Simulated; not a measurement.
# Relaxing YZr3

Method: DFT PBE, scalar-relativistic, plane waves, PAW. Cutoff 420 eV, Γ-centred k mesh, Gaussian smearing, no spin polarisation in the final step.

YZr3 was placed on the A15 structure type (Pm-3n, No. 223), with Y in place of Si, Zr in place of Cr, at a guessed volume.

```
CELL_PARAMETERS angstrom
5.38767 0.00000 0.00000
0.00000 5.38767 0.00000
0.00000 0.00000 5.38767
ATOMIC_POSITIONS crystal
Y 0.00000 0.00000 0.00000
Y 0.50000 0.50000 0.50000
Zr 0.00000 0.50000 0.25000
Zr 0.00000 0.50000 0.75000
Zr 0.25000 0.00000 0.50000
Zr 0.75000 0.00000 0.50000
Zr 0.50000 0.75000 0.00000
Zr 0.50000 0.25000 0.00000
```

Steps on the 4×4×4 mesh (8 atoms). 5 of 5 steps are shown, and the free energy counts from the last. Trial steps that were taken back and renewals of the plane-wave basis can be among the rows.

| step | ΔF (meV/atom) | V (Å³/atom) | P (GPa) |
| --- | --- | --- | --- |
| 1 | 301.6 | 19.55 | 22.96 |
| 2 | 40.2 | 22.55 | 6.68 |
| 3 | 2.9 | 24.06 | 1.45 |
| 4 | 0.8 | 24.52 | 0.10 |
| 5 | 0.0 | 24.52 | 0.12 |

A final relaxation ran on a 8×8×8 mesh. The relaxed crystal, Pm-3n (No. 223):

```cif
data_structure
_symmetry_space_group_name_H-M 'Pm-3n'
_symmetry_Int_Tables_number 223
_cell_length_a 5.8168
_cell_length_b 5.8168
_cell_length_c 5.8168
_cell_angle_alpha 90.000
_cell_angle_beta 90.000
_cell_angle_gamma 90.000
_cell_volume 196.82
loop_
_atom_site_label
_atom_site_type_symbol
_atom_site_symmetry_multiplicity
_atom_site_Wyckoff_symbol
_atom_site_fract_x
_atom_site_fract_y
_atom_site_fract_z
_atom_site_occupancy
Y1 Y 2 a 0.00000 0.00000 0.00000 1
Zr1 Zr 6 c 0.00000 0.50000 0.25000 1
```

| Property | Result |
| --- | --- |
| Volume per atom | 24.60 Å³ |
| Density | 6.12 g/cm³ |
| Energy over the elements | 0.28 eV/atom |
| Gap on the 8×8×8 mesh | 0 eV (a metal) |

Formation energies are uncorrected and refer to the elements' standard structures at the same level.

The final run used a 8×8×8 mesh on its 8-atom cell and 0.10 eV smearing. For metals, differences of a few meV/atom aren't resolved.

Symmetry constrained the relaxation, so the result can be a saddle point.

Cost: 3 runs of about 2.2 core-minutes in all, on Arm Neoverse V1 (shared hosts).